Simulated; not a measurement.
Computed with DFT PBE, scalar-relativistic, plane waves, PAW. Settings: cutoff 420 eV, Γ-centred meshes spaced at most about 0.3 Å⁻¹, and about 0.25 Å⁻¹ or finer for metals (2π included), Gaussian smearing. No spin polarisation in the final relaxations.

Each of these unrelaxed guesses is relaxed in cell and atoms within its symmetry. A guess keeps its type if space group and coordination stay and the shape of the cell changes little (axis ratios within about 15 %, angles within 6°); the volume may change.

1. AlBiO4

Space group P4/mmm (No. 123). a = 4.197 Å, b = 4.197 Å, c = 5.242 Å, α = 90.00°, β = 90.00°, γ = 90.00°
```
atom  site  symmetry       x       y       z
  Al    1d     4/mmm  0.5000  0.5000  0.5000
  Bi    1c     4/mmm  0.5000  0.5000  0.0000
   O    4o      m2m. 0.8656  0.5000  0.5000
```

2. H2RuCl (collinear spin from parallel moments)

Space group P-3m1 (No. 164). a = 3.353 Å, b = 3.353 Å, c = 5.469 Å, α = 90.00°, β = 90.00°, γ = 120.00°
| atom | site | symmetry | x | y | z |
| --- | --- | --- | --- | --- | --- |
| H | 2d | 3m. | 0.6667 | 0.3333 | 0.2642 |
| Ru | 1b | -3m. | 0.0000 | 0.0000 | 0.5000 |
| Cl | 1a | -3m. | 0.0000 | 0.0000 | 0.0000 |

3. B3C2Br

Space group P4mm (No. 99). a = 4.441 Å, b = 4.441 Å, c = 4.871 Å, α = 90.00°, β = 90.00°, γ = 90.00°
```csv
atom,site,symmetry,x,y,z
B,1a,4mm,0.0000,0.0000,0.4868
B,1b,4mm,0.5000,0.5000,0.9798
B,1a,4mm,0.0000,0.0000,0.7511
C,2c,2mm.,0.5000,0.0000,0.6874
Br,1a,4mm,0.0000,0.0000,0.1774
```

4. AlP5

Space group F-43m (No. 216). a = 7.751 Å, b = 7.751 Å, c = 7.751 Å, α = 90.00°, β = 90.00°, γ = 90.00°
| atom | site | symmetry | x | y | z |
| --- | --- | --- | --- | --- | --- |
| Al | 4a | -43m | 0.0000 | 0.0000 | 0.0000 |
| P | 16e | .3m | 0.6250 | 0.1250 | 0.1250 |
| P | 4c | -43m | 0.2500 | 0.2500 | 0.2500 |

5. ZnSbO2

Space group P4/mmm (No. 123). a = 4.013 Å, b = 4.013 Å, c = 3.309 Å, α = 90.00°, β = 90.00°, γ = 90.00°
```json
{"atom": "Zn", "site": "1a", "symmetry": "4/mmm", "x": "0.0000", "y": "0.0000", "z": "0.0000"}
{"atom": "Sb", "site": "1d", "symmetry": "4/mmm", "x": "0.5000", "y": "0.5000", "z": "0.5000"}
{"atom": "O", "site": "2f", "symmetry": "mmm.", "x": "0.5000", "y": "0.0000", "z": "0.0000"}
```

**Question.** Which guesses survive the relaxation?

**Answer.** Guesses 1, 4 and 5 keep their type.

```csv
guess,kept,start group,end group,V start (Å³/atom),V end,"b/a and c/a, end over start",nearest neighbours start,nearest neighbours end
1,yes,P4/mmm,P4/mmm,15.4,22.9,"1.00, 0.91","Al 4, Bi 2, O 1","Al 4, Bi 2, O 1"
2,no,P-3m1,P6/mmm,13.3,10.5,-,"Cl 8, H 6, Ru 6","Cl 2, H 6, Ru 6"
3,no,P4mm,P4mm,16.0,14.3,"1.00, 1.91","B 1/4, Br 1, C 4","B 1/4/5, Br 1, C 4"
4,yes,F-43m,F-43m,19.4,15.3,"1.00, 1.00","Al 16, P 6/16","Al 16, P 6/16"
5,yes,P4/mmm,P4/mmm,13.3,14.0,"1.00, 0.97","O 2, Sb 8, Zn 4","O 2, Sb 8, Zn 4"
```

Neighbours count within 15 % of an atom's shortest distance; end groups are read at 0.02 Å (0.05 Å in metals).

No dispersion correction is applied, so the spacing and binding between layers, chains or molecules are poorly described (B3C2Br P4mm). Spin–orbit coupling, which can matter for Bi and Sb, is left out. In H2RuCl P6/mmm, ZnSbO2 P4/mmm an odd number of electrons in the primitive cell allows no gap without spin; a larger cell or a magnetic state could open one. A magnetic state wasn't ruled out in cells without spin, among them B3C2Br P4mm, ZnSbO2 P4/mmm. Cells relaxed within their symmetry can be saddle points; a later kick test found a lower structure for H2RuCl P6/mmm.

In counts of neighbours, a slash parts the counts of unlike sites.

Timing: 5 of the runs behind this (PBE cell relaxation; inputs of 4 to 6 atoms) needed 82 s to 2.9 min of wall time each (median 94 s), on one thread of various Arm Neoverse and Intel Xeon processors. Launch command: `dft run input.yaml --threads 1 --pin off --max-ram 2560MiB --backend cpu --events-out ev --progress --plain --runs-dir out`. The hosts were shared, so the times are rough. The program was a development build.
